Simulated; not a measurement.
# A sheet of ZrIBr under strain

A free-standing layer, 3 atoms in a cell of 3.597 × 3.597 Å at 120° (1T type), 3.92 Å between its outer nuclei, built from a prototype, its stability not tested in these runs. The program: PBE+D3(BJ), PAW, 420 eV, 15×15×1 mesh. It is strained by x per cent equally along both axes, atoms relaxed; y is the tensile stress along x per length. The small cell can't ripple, as a free sheet would under compression.

| x (%) | y (N/m) | vacuum level over E_F (eV) |
| --- | --- | --- |
| -4.0 | -4.23 | 3.97 |
| -2.0 | -1.84 | 3.93 |
| 0.0 | 0.01 | 3.89 |
| 2.0 | 1.43 | 3.85 |
| 4.0 | 2.46 | 3.81 |
| 7.0 | ? | ? |

Problem. Fit y = c1 x + c2 x² to the other rows, give the stiffness, and predict the missing row.

Solution. Least squares on the rows shown. y = 0.8325 x − 0.05507 x². The stiffness C11 + C12 is 100 c1 = 83 N/m. At x = 7.0 the fit asked for gives 3.13 N/m. The run gave 3.42 N/m, so the fit is 0.29 N/m too low, 3.8 % of the span of the series, against an rms of 0.02 N/m on the fitted rows. The row lies outside the fitted range. With a term in x³ added, a fit to the same known rows predicts 3.52 N/m, so most of the miss is curvature that the known rows already hold.

In the withheld run the vacuum level lies 3.73 eV over E_F.

Wall times with 3 atoms in the input, where recorded: PBE+D3(BJ) relaxation (5 runs), 76 s to 2.1 min each; PBE+D3(BJ) cell relaxation, 1.7 min. They ran on one thread (processor not recorded). This isn't a like-for-like benchmark. The program was a development build.
